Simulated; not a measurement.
**Structure search for BiSe4**

These are results of DFT PBE, scalar-relativistic, plane waves, PAW, not measurements. Settings: cutoff 420 eV, Γ-centred meshes spaced at most about 0.3 Å⁻¹, and about 0.25 Å⁻¹ or finer for metals (2π included), Gaussian smearing. No spin polarisation.

Energies over the elements count from the elements' standard structures at the same level, with no fitted energy shifts.

All energies are static (0 K, no zero-point motion). The comparison covers the computed candidates alone. Weakly bound directions are ill-defined at this level, which has no dispersion term (R-3m at 28.6 Å³/atom, R-3m at 26.0 Å³/atom), and this can change margins and order among such cells. These runs have no spin–orbit coupling, which can matter for Bi. In R-3m at 26.0 Å³/atom, I4/m an odd number of electrons in the primitive cell allows no gap without spin; a larger cell or a magnetic state could open one. The reference form of Se is held partly by dispersion forces, which this level lacks.

Invented guesses were relaxed alike, and ends that match in structure were merged. ΔE counts from the first row. Coordination counts Se atoms around Bi (those within 1.25 times the shortest such distance or 1.15 times the sum of covalent radii, 1.27 where that leaves under three). The ends were matched against large subsets of the Crystallography Open Database and the Materials Project, so a missing match doesn't prove that a structure is unreported.

```json
{"#": "1", "reached from": "a cell proposed by chemical analogy", "type and space group": "P4/mcc (No. 124)", "atoms": "10", "Å³/atom": "28.4", "coordination": "Bi 8", "ΔE (meV/atom)": "0", "gap on mesh (eV)": "0.00", "in databases": "no match"}
{"#": "2", "reached from": "a cell proposed by chemical analogy", "type and space group": "R-3m (No. 166)", "atoms": "10", "Å³/atom": "28.6", "coordination": "Bi 6", "ΔE (meV/atom)": "31", "gap on mesh (eV)": "0.00", "in databases": "no match"}
{"#": "3", "reached from": "a cell proposed by chemical analogy", "type and space group": "R-3m (No. 166)", "atoms": "5", "Å³/atom": "26.0", "coordination": "Bi 6", "ΔE (meV/atom)": "60", "gap on mesh (eV)": "0.00", "in databases": "no match"}
{"#": "4", "reached from": "YbAu4 type (I4/m)", "type and space group": "I4/m (No. 87)", "atoms": "5", "Å³/atom": "32.3", "coordination": "Bi 4", "ΔE (meV/atom)": "146", "gap on mesh (eV)": "0.00", "in databases": "no match"}
```

The lowest: Space group P4/mcc (No. 124), tetragonal, a = 6.030 Å, c = 7.820 Å. Bi is surrounded by 8 Se at 3.10 Å; around Se lie 1 Se at 2.37 Å and 2 Bi at 3.10 Å. Its energy over the elements is −0.08 eV/atom. A negative formation energy is needed for stability but isn't enough: competing phases decide. An observed structure of this formula, if there is one, may be missing.

```cif
data_structure
_symmetry_space_group_name_H-M 'P 1'
_symmetry_Int_Tables_number 1
_cell_length_a 6.0297
_cell_length_b 6.0297
_cell_length_c 7.8203
_cell_angle_alpha 90.000
_cell_angle_beta 90.000
_cell_angle_gamma 90.000
_cell_volume 284.32
loop_
_atom_site_label
_atom_site_type_symbol
_atom_site_fract_x
_atom_site_fract_y
_atom_site_fract_z
_atom_site_occupancy
Bi1 Bi 0.00000 0.00000 0.75000 1
Bi2 Bi 0.00000 0.00000 0.25000 1
Se1 Se 0.14717 0.63026 0.50000 1
Se2 Se 0.63026 0.85283 0.50000 1
Se3 Se 0.14717 0.36974 0.00000 1
Se4 Se 0.63026 0.14717 0.00000 1
Se5 Se 0.85283 0.36974 0.50000 1
Se6 Se 0.36974 0.85283 0.00000 1
Se7 Se 0.85283 0.63026 0.00000 1
Se8 Se 0.36974 0.14717 0.50000 1
```

The second: Space group R-3m (No. 166), trigonal, a = 4.144 Å, c = 57.592 Å. Bi has 3 Se at 2.87 Å and 3 Se at 3.10 Å; Se on a site of symmetry 3m is surrounded by 3 Bi at 2.87 Å; Se on a site of symmetry -3m is surrounded by 6 Bi at 3.10 Å; Se on a second site of symmetry 3m is surrounded by 3 Se at 2.67 Å and 3 Se at 2.90 Å; 2 more sites not described. Counting Se atoms around Bi, the first has Bi 8 and the second has Bi 6. The first holds Se–Se pairs (shortest 2.37 Å); in the second the shortest Se–Se distance is 2.67 Å, near bonding range too. Cells relaxed within their symmetry can be saddle points.

```cif
data_structure
_symmetry_space_group_name_H-M 'R-3m:H'
_symmetry_Int_Tables_number 166
_cell_length_a 4.1442
_cell_length_b 4.1442
_cell_length_c 57.5919
_cell_angle_alpha 90.000
_cell_angle_beta 90.000
_cell_angle_gamma 120.000
_cell_volume 856.59
loop_
_atom_site_label
_atom_site_type_symbol
_atom_site_symmetry_multiplicity
_atom_site_Wyckoff_symbol
_atom_site_fract_x
_atom_site_fract_y
_atom_site_fract_z
_atom_site_occupancy
Bi1 Bi 6 c 0.33333 0.66667 0.96587 1
Se1 Se 6 c 0.66667 0.33333 0.93831 1
Se2 Se 3 a 0.00000 0.00000 0.00000 1
Se3 Se 6 c 0.00000 0.00000 0.80475 1
Se4 Se 3 b 0.66667 0.33333 0.83333 1
Se5 Se 6 c 0.00000 0.00000 0.88236 1
```

Some types were kept out of the candidates beforehand, so the set may lack a known form.
